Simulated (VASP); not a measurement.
# Cu: equation of state

Cu, Fm-3m (no. 225), 1 atom in the cell. VdW-DF2; PAW potentials Cu (PBE set).

What the run is for: equation of state; Volumes (times the given one): 0.91, 0.94, 0.97, 1, 1.03, 1.06, 1.09.

## Input

INCAR:
```
GGA      = ML             # functional
LUSE_VDW = True         
AGGAC    = 0.0          
ZAB_VDW  = -1.8867      
ISMEAR   = 0              # smearing method
SIGMA    = 0.04           # smearing width, eV
LWAVE    = False          # write WAVECAR
LCHARG   = False          # write CHGCAR
ISIF     = 2              # what is computed and relaxed
NSW      = 0              # ionic steps
PREC     = Accurate       # precision mode
LASPH    = True           # aspherical terms in the spheres
LREAL    = False          # projectors in reciprocal space
ALGO     = Normal         # electronic algorithm
EDIFF    = 1E-7           # SCF threshold, eV
NELM     = 120            # most SCF steps
GGA_COMPAT= False        
ENCUT    = 620            # plane-wave cutoff, eV
KPAR     = 2             
```

KPOINTS:
```
Automatic mesh
0
Gamma
  21 21 21
  0 0 0
```

POSCAR.step1:
```
Cu
1.0
    0.0000000000      1.7515616858      1.7515616858
    1.7515616858      0.0000000000      1.7515616858
    1.7515616858      1.7515616858      0.0000000000
Cu
1
Direct
    0.0000000000      0.0000000000      0.0000000000
```

POSCAR.step2:
```
Cu
1.0
    0.0000000000      1.7706018915      1.7706018915
    1.7706018915      0.0000000000      1.7706018915
    1.7706018915      1.7706018915      0.0000000000
Cu
1
Direct
    0.0000000000      0.0000000000      0.0000000000
```

POSCAR.step3:
```
Cu
1.0
    0.0000000000      1.7892411759      1.7892411759
    1.7892411759      0.0000000000      1.7892411759
    1.7892411759      1.7892411759      0.0000000000
Cu
1
Direct
    0.0000000000      0.0000000000      0.0000000000
```

POSCAR.step4:
```
Cu
1.0
    0.0000000000      1.8075000000      1.8075000000
    1.8075000000      0.0000000000      1.8075000000
    1.8075000000      1.8075000000      0.0000000000
Cu
1
Direct
    0.0000000000      0.0000000000      0.0000000000
```

POSCAR.step5:
```
Cu
1.0
    0.0000000000      1.8253972035      1.8253972035
    1.8253972035      0.0000000000      1.8253972035
    1.8253972035      1.8253972035      0.0000000000
Cu
1
Direct
    0.0000000000      0.0000000000      0.0000000000
```

POSCAR.step6:
```
Cu
1.0
    0.0000000000      1.8429501765      1.8429501765
    1.8429501765      0.0000000000      1.8429501765
    1.8429501765      1.8429501765      0.0000000000
Cu
1
Direct
    0.0000000000      0.0000000000      0.0000000000
```

POSCAR.step7:
```
Cu
1.0
    0.0000000000      1.8601750083      1.8601750083
    1.8601750083      0.0000000000      1.8601750083
    1.8601750083      1.8601750083      0.0000000000
Cu
1
Direct
    0.0000000000      0.0000000000      0.0000000000
```

Commands (each step's output is kept before the next begins):
```
cat potpaw_PBE.64/Cu/POTCAR > POTCAR
cp POSCAR.step1 POSCAR
mpirun -np 2 vasp_std > vasp.out
cp POSCAR.step2 POSCAR
mpirun -np 2 vasp_std > vasp.out
cp POSCAR.step3 POSCAR
mpirun -np 2 vasp_std > vasp.out
cp POSCAR.step4 POSCAR
mpirun -np 2 vasp_std > vasp.out
cp POSCAR.step5 POSCAR
mpirun -np 2 vasp_std > vasp.out
cp POSCAR.step6 POSCAR
mpirun -np 2 vasp_std > vasp.out
cp POSCAR.step7 POSCAR
mpirun -np 2 vasp_std > vasp.out
```

## Result

- Equilibrium volume (A^3/atom): 13.170
- Bulk modulus (GPa): 103.1
- Pressure derivative of the modulus: 5.0

Energy over volume:

| Volume (A^3/atom) | Energy (eV/atom) | Pressure (GPa) |
|---|---|---|
| 10.7475 | -0.15750 | 34.53 |
| 11.1018 | -0.22545 | 26.71 |
| 11.4561 | -0.27751 | 20.13 |
| 11.8104 | -0.31609 | 14.52 |
| 12.1647 | -0.34322 | 9.77 |
| 12.5190 | -0.36067 | 5.75 |
| 12.8733 | -0.36987 | 2.32 |

The minimum lies outside the computed volumes, so the fit extrapolates.

Limits: The minimum lies outside the volumes run, so volume and modulus are extrapolated and a better centred series is needed.

VASP 6.6.1 took 227 s on 2 cores (Intel Xeon Platinum 8259CL @ 2.50GHz (Skylake/Cascade Lake)), a shared host.
